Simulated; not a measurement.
**Ti₂As₂Se under compression: one row to predict**

The cell was found from a structure generator's guess, not taken from experiment.

Theory: DFT PBE, scalar-relativistic, plane waves, PAW. Plane waves to 420 eV, a 6×6×10 mesh through Γ for the 10-atom cell and 0.10 eV Gaussian smearing; no spin polarisation.

```yaml
crystal:
  lattice:
    - [7.08156, 0.00000, 0.00000]
    - [0.00000, 7.08156, 0.00000]
    - [0.00000, 0.00000, 3.46063]
  atoms:
    - { symbol: Ti, position: [0.15663, 0.65663, 0.00000] }
    - { symbol: Ti, position: [0.65663, 0.84337, 0.00000] }
    - { symbol: Ti, position: [0.84337, 0.34337, 0.00000] }
    - { symbol: Ti, position: [0.34337, 0.15663, 0.00000] }
    - { symbol: As, position: [0.36420, 0.86420, 0.50000] }
    - { symbol: As, position: [0.86420, 0.63580, 0.50000] }
    - { symbol: As, position: [0.13580, 0.36420, 0.50000] }
    - { symbol: As, position: [0.63580, 0.13580, 0.50000] }
    - { symbol: Se, position: [0.50000, 0.50000, 0.00000] }
    - { symbol: Se, position: [0.00000, 0.00000, 0.00000] }
```

The cell was set to several volumes, with shape and atoms relaxed at each where symmetry leaves them free. Pressure is positive in compression, and energies count from the lowest row. No row has a gap on its mesh.

```
row  V (Å³/atom)  P (GPa)  ΔE (meV/atom)
  1       15.272    18.09          105.0
  2       15.793        ?              ?
  3       16.313     7.61           23.4
  4       16.834     3.50            5.5
  5       17.355     0.00            0.0
  6       17.875    -2.98            5.0
  7       18.396    -5.51           18.9
  8       19.090    -8.28           49.1
```

Task: Find B = −V·ΔP/ΔV from rows 4 and 6 and from rows 1 and 3, and from the two its slope B′ and its value B0 at zero pressure.

Result: Rows 4 and 6 give −(16.834 + 17.875)/2 × (-2.98 − (3.50))/(17.875 − 16.834) = 108.0 GPa at a mean pressure of 0.26 GPa. Rows 1 and 3 give −(15.272 + 16.313)/2 × (7.61 − (18.09))/(16.313 − 15.272) = 159.0 GPa at a mean pressure of 12.85 GPa. So B′ = (159.0 − 108.0)/(12.85 − (0.26)) = 4.05 and B0 = 108.0 − 4.05 × (0.26) = 106.9 GPa. A third-order Birch–Murnaghan fit to all the energies gives B0 = 107.3 GPa and B′ = 4.3.

Task: Estimate the pressure and energy of row 2.

Result: From row 5, V0 = 17.355 × (1 + (0.00)/106.9) = 17.355 Å³/atom. Murnaghan's form P = (B0/B′)·[(V0/V)^B′ − 1] gives (106.9/4.05) × [(17.355/15.793)^4.05 − 1] = 12.28 GPa; the computed pressure is 12.43 GPa, so the estimate is off by -0.15 GPa. The work of compression from row 3, with the mean of the two pressures, gives ΔE = 23.4 + (12.28 + 7.61)/2 × (16.313 − 15.793)/160.2 × 1000 = 55.7 meV/atom (1 eV/Å³ = 160.2 GPa); the computed value is 55.7 meV/atom.

All volumes keep the k mesh of the relaxed cell. A later test with randomly moved atoms came back to the same energy, though modes that don't fit the test's cell weren't probed.

Wall time of the runs with 10 atoms in the input, where recorded: PBE fixed-volume relaxation (7 runs), 3.4 to 4.3 min each; PBE cell relaxation (2 runs), 3.3 to 5.4 min each. They ran on one thread of Arm Neoverse V1. Launch command: `dft run input.yaml --threads 1 --pin off --max-ram 2560MiB --backend cpu --events-out ev --progress --plain --runs-dir out`. This isn't a like-for-like benchmark. The hosts were shared, and the program was a development build.
